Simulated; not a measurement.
## Quadrupolar parameters in SnS under strain

The cell is a COD entry, relaxed with PBE at fixed cell and then changed (z stretched by 1 %, ions relaxed).

```
Sn S
1.0
    11.32000    0.00000    0.00000
     0.00000    4.05000    0.00000
     0.00000    0.00000    4.28442
Sn S
4 4
Cartesian
  1.3725 1.0125 0.4717
  4.2875 3.0375 2.6139
  7.0325 1.0125 1.6706
  9.9475 3.0375 3.8128
  9.6446 1.0125 2.0506
  7.3354 3.0375 4.1929
  3.9846 1.0125 0.0916
  1.6754 3.0375 2.2338
```

Atom numbers follow the list; atoms alike are taken as one site, whose name carries the number of the first.

Method: Kohn–Sham DFT, PBE, plane waves and PAW, scalar-relativistic, 420 eV cutoff, Γ-centred 4×11×10 k-points, Fermi–Dirac smearing 0.02 eV.

Conventions: |V_zz| ≥ |V_yy| ≥ |V_xx|, η = (V_xx − V_yy)/V_zz, C_Q = eQV_zz/h.

³³S: I = 3/2, Q = -69.40 mb. Nuclear quadrupole moments: year-2017 set (Pyykkö).

Question: Give the quadrupolar parameters of the distinct sites.

Answer: 

| site | atoms (order as listed) | first shell | V_xx, V_yy, V_zz (10²¹ V/m²) | η | C_Q (MHz) |
| --- | --- | --- | --- | --- | --- |
| Sn | 1, 2, 3, 4 | 3 S at 2.64–2.70 Å; also 2 S at 3.25 Å | 4.20, 7.22, -11.42 | 0.26 | – |
| S | 5, 6, 7, 8 | 3 Sn at 2.64–2.70 Å; also 2 Sn at 3.25 Å | 1.41, 1.56, -2.97 | 0.05 | 4.98 |

Sn has no stable isotope with a ground-state quadrupole moment in the table, so no C_Q is given.

Without spin–orbit coupling (the program notes it for Sn) the gradients can shift by some per cent, and by up to a factor of two, as the program warns.

The run behind this (8 atoms in its input) took 2.4 min of wall time on one thread of Intel Xeon Platinum 8488C (Sapphire Rapids), with a peak memory of 1.1 GiB. Launch command: `dft run input.yaml --threads 1 --pin off --max-ram 3072MiB --backend cpu --events-out ev --progress --plain --runs-dir out`. The host was shared with other jobs. The program was a development build.
